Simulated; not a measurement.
Level of theory: DFT PBE, scalar-relativistic, plane waves, PAW, and for the lanthanide a 4f-in-core norm-conserving potential. Settings: cutoff 690 eV, Γ-centred meshes spaced at most about 0.3 Å⁻¹, and about 0.25 Å⁻¹ or finer for metals (2π included), Gaussian smearing. No spin polarisation in the final relaxations.

These are static total energies at zero pressure. All come from trial cells, and lower structures may exist.

Question: Which of these relaxed structures of Na₄TmSb is the lowest in energy?
A.

Space group P4/mmm (No. 123). a = 5.060 Å, b = 5.060 Å, c = 9.296 Å, α = 90.00°, β = 90.00°, γ = 90.00°
```json
{"atom": "Na", "site": "4i", "symmetry": "2mm.", "x": "0.5000", "y": "0.0000", "z": "0.1870"}
{"atom": "Tm", "site": "1b", "symmetry": "4/mmm", "x": "0.0000", "y": "0.0000", "z": "0.5000"}
{"atom": "Sb", "site": "1c", "symmetry": "4/mmm", "x": "0.5000", "y": "0.5000", "z": "0.0000"}
```

B.

Space group P6/mmm (No. 191). a = 5.625 Å, b = 5.625 Å, c = 6.260 Å, α = 90.00°, β = 90.00°, γ = 120.00°
| atom | site | symmetry | x | y | z |
| --- | --- | --- | --- | --- | --- |
| Na | 4h | 3m. | 0.3333 | 0.6667 | 0.7524 |
| Tm | 1b | 6/mmm | 0.0000 | 0.0000 | 0.5000 |
| Sb | 1a | 6/mmm | 0.0000 | 0.0000 | 0.0000 |

C.

Space group P4/mmm (No. 123). a = 9.182 Å, b = 9.182 Å, c = 3.255 Å, α = 90.00°, β = 90.00°, γ = 90.00°
```
atom  site  symmetry       x       y       z
  Na    4k      m.2m  0.2667  0.2667  0.5000
  Tm    1b     4/mmm  0.0000  0.0000  0.5000
  Sb    1d     4/mmm  0.5000  0.5000  0.5000
```

D.

Space group F-43m (No. 216). a = 8.859 Å, b = 8.859 Å, c = 8.859 Å, α = 90.00°, β = 90.00°, γ = 90.00°
```csv
atom,site,symmetry,x,y,z
Na,16e,.3m,0.1250,0.3750,0.8750
Tm,4c,-43m,0.2500,0.2500,0.2500
Sb,4a,-43m,0.0000,0.0000,0.0000
```

Answer: B. It has space group P6/mmm (No. 191); the next, D, with space group F-43m (No. 216), lies 266 meV/atom higher. Counting Na or Tm atoms around Sb (for each partner element, those within 1.25 times its shortest distance or 1.15 times the sum of covalent radii, where it is the nearest in units of that sum or under 1.3; a plus sign parts groups by distance over the sum of covalent radii), the lowest has Sb 2+12 and the next has Sb 16.

Spin–orbit coupling, which can matter for Sb, is left out. Cells relaxed within their symmetry can be saddle points. Some structure types and database cells were kept out of the candidates from the start, so a known form may be missing.

The lanthanide is trivalent by construction, without f bands, f moments or other valences.

Cost: 4 of the runs behind this (PBE cell relaxation; inputs of 6 atoms) took 77 s to 4.4 min of wall time each, on one thread of Arm Neoverse V1. Launch command: `dft run input.yaml --threads 1 --pin off --max-ram 2560MiB --backend cpu --events-out ev --progress --plain --runs-dir out`. The hosts were shared, so the times are rough. The program was a development build.
